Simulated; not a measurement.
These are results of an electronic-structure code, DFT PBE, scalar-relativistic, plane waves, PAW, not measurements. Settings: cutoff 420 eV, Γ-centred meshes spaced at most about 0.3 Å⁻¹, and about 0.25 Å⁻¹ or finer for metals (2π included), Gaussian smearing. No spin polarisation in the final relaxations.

Temperature and zero-point effects are left out.

Two forms of IrRu₂ were relaxed alike.

A.

```yaml
crystal:
  lattice:
    - [2.70598, 0.00000, 0.00000]
    - [-1.35299, 2.34345, 0.00000]
    - [0.00000, 0.00000, 6.64164]
  atoms:
    - { symbol: Ru, position: [0.66667, 0.33333, 0.83832] }
    - { symbol: Ru, position: [0.33333, 0.66667, 0.16168] }
    - { symbol: Ir, position: [0.00000, 0.00000, 0.50000] }
```

B.

```yaml
crystal:
  lattice:
    - [2.73240, 0.00000, 0.00000]
    - [-1.36620, 2.36633, 0.00000]
    - [0.00000, 0.00000, 12.99663]
  atoms:
    - { symbol: Ru, position: [0.33333, 0.66667, 0.08090] }
    - { symbol: Ru, position: [0.33333, 0.66667, 0.41910] }
    - { symbol: Ru, position: [0.66667, 0.33333, 0.58090] }
    - { symbol: Ru, position: [0.66667, 0.33333, 0.91910] }
    - { symbol: Ir, position: [0.33333, 0.66667, 0.75000] }
    - { symbol: Ir, position: [0.66667, 0.33333, 0.25000] }
```

**Question.** Which form is favoured at zero pressure, and by what margin per atom?

**Answer.** B is lower, by 59 meV/atom. A has Ru and Ir ordered on fcc sites, space group P-3m1 (No. 164), 14.0 Å³/atom and no gap on its mesh; B has Ru and Ir ordered on hcp sites, space group P6_3/mmc (No. 194), 14.0 Å³/atom and no gap. In A, around Ru lie 9 Ru at 2.66–2.71 Å and 3 Ir at 2.74 Å; around Ir lie 6 Ir at 2.71 Å and 6 Ru at 2.74 Å. In B, around Ru lie 9 Ru at 2.63–2.73 Å and 3 Ir at 2.71 Å; around Ir lie 6 Ru at 2.71 Å and 6 Ir at 2.73 Å. Both come from invented guesses.

Spin–orbit coupling, which can matter for Ir, is left out. Cells relaxed within their symmetry can be saddle points.

Of two of the runs behind this (PBE cell relaxation; inputs of 3 to 6 atoms), the shorter took 80 s of wall time and the longer 2.5 min, on one thread of Arm Neoverse V2. Launch command: `dft run input.yaml --threads 1 --pin off --max-ram 2560MiB --backend cpu --events-out ev --progress --plain --runs-dir out`. The hosts were shared, and the program was a development build.
